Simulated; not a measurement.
## Property card of a SiO2 sheet

The structure comes from a generated guess, relaxed at this level; another structure or a mixture of phases may lie lower.

Theory: DFT PBE, scalar-relativistic, plane waves, PAW. Plane waves to 420 eV, a k mesh through Γ of 12×12×1 on the computed 3-atom cell and Gaussian smearing (0.02 eV); no spin polarisation.

The sheet is periodic along a and b; c holds vacuum.

```yaml
crystal:
  periodic: [true, true, false]
  lattice:
    - [2.69811, -0.03673, 0.00000]
    - [-1.31722, 2.35504, 0.00000]
    - [0.00000, 0.00000, 27.69393]
  atoms:
    - { symbol: Si, position: [0.00000, 0.00000, 0.28887] }
    - { symbol: O, position: [0.66667, 0.33334, 0.25581] }
    - { symbol: O, position: [0.33333, 0.66666, 0.32194] }
```

Formation energies are uncorrected and refer to the elements' standard structures at the same level (O₂ as a molecule).

For SiO2, the layer group is p-3m1 (No. 72), the in-plane cell is a = 2.698 Å, b = 2.698 Å, γ = 120.0° and the area per atom is 2.10 Å². The thickness between the outermost nuclei is 1.83 Å and the formation energy is −2.467 eV/atom. The band gap over mesh and path is 6.59 eV. The löwdin character of the top 1 eV of the valence band is O 2p 97 %. The löwdin character of the lowest 1 eV of the conduction band is Si 3s 44 %, O 2s 24 %, O 2p 14 %, unprojected 13 %. The bader charges (e) is Si1 3.23, O2 -1.62, O3 -1.62.

Levels along Γ–M–K–Γ, in eV from a zero inside the gap, sorted by energy at each point. Points in fractions of the primitive reciprocal vectors: Γ (0.000 0.000 0.000), M (0.500 0.000 0.000), K (0.333 0.333 0.000).
| point | k (1/Å, with 2π) | band 5 | band 6 | band 7 | band 8 | band 9 | band 10 | band 11 |
| --- | --- | --- | --- | --- | --- | --- | --- | --- |
| Γ | 0.000 | -5.22 | -4.17 | -4.17 | -3.87 | 3.30 | 5.08 | 5.49 |
| - | 0.192 | -5.36 | -4.45 | -4.15 | -3.66 | 3.62 | 5.28 | 5.68 |
| - | 0.384 | -5.68 | -5.12 | -4.15 | -3.42 | 4.38 | 5.71 | 6.09 |
| - | 0.576 | -6.07 | -5.71 | -4.22 | -3.34 | 5.20 | 6.16 | 6.57 |
| - | 0.768 | -6.44 | -5.82 | -4.33 | -3.41 | 5.47 | 6.46 | 7.37 |
| - | 0.960 | -6.73 | -5.54 | -4.45 | -3.62 | 5.16 | 6.85 | 8.52 |
| - | 1.152 | -6.92 | -5.15 | -4.54 | -3.91 | 4.87 | 7.08 | 9.42 |
| M | 1.344 | -6.98 | -4.91 | -4.57 | -4.10 | 4.76 | 7.15 | 9.44 |
| - | 1.455 | -7.12 | -5.04 | -4.53 | -4.05 | 4.89 | 7.28 | 9.47 |
| - | 1.566 | -7.47 | -5.35 | -4.45 | -3.94 | 5.28 | 7.63 | 9.59 |
| - | 1.677 | -7.91 | -5.77 | -4.36 | -3.83 | 5.83 | 8.16 | 9.79 |
| - | 1.788 | -8.34 | -6.24 | -4.26 | -3.76 | 6.42 | 8.80 | 10.07 |
| - | 1.899 | -8.67 | -6.70 | -4.15 | -3.75 | 6.91 | 9.47 | 10.40 |
| - | 2.010 | -8.76 | -7.05 | -4.03 | -3.79 | 7.20 | 10.11 | 10.68 |
| K | 2.120 | -8.79 | -7.18 | -3.90 | -3.90 | 7.28 | 10.59 | 10.72 |
| - | 2.342 | -8.35 | -6.80 | -4.24 | -3.65 | 7.08 | 9.78 | 10.28 |
| - | 2.564 | -7.73 | -6.08 | -4.69 | -3.45 | 6.74 | 8.73 | 9.07 |
| - | 2.786 | -7.20 | -5.34 | -5.04 | -3.33 | 6.38 | 7.64 | 7.76 |
| - | 3.008 | -6.88 | -5.10 | -4.73 | -3.29 | 5.71 | 6.67 | 6.88 |
| - | 3.229 | -6.24 | -4.88 | -4.36 | -3.37 | 4.68 | 5.89 | 6.27 |
| - | 3.451 | -5.45 | -4.48 | -4.19 | -3.61 | 3.72 | 5.34 | 5.75 |
| Γ | 3.673 | -5.22 | -4.17 | -4.17 | -3.87 | 3.30 | 5.08 | 5.49 |

The last run used a 12×12×1 mesh for its 3-atom cell and Gaussian smearing of 0.02 eV. Kohn–Sham gaps at this level usually fall short of measured ones.

Cost: one of the runs behind this, the PBE single point (3 atoms in its input), took 40 s on one thread of AMD EPYC 9R45 (Zen 5), with a peak memory of 0.62 GiB. Launch command: `dft run input.yaml --threads 1 --pin off --max-ram 2560MiB --backend cpu --events-out ev --progress --plain --runs-dir out`. The host was shared with other jobs. The program was a development build.
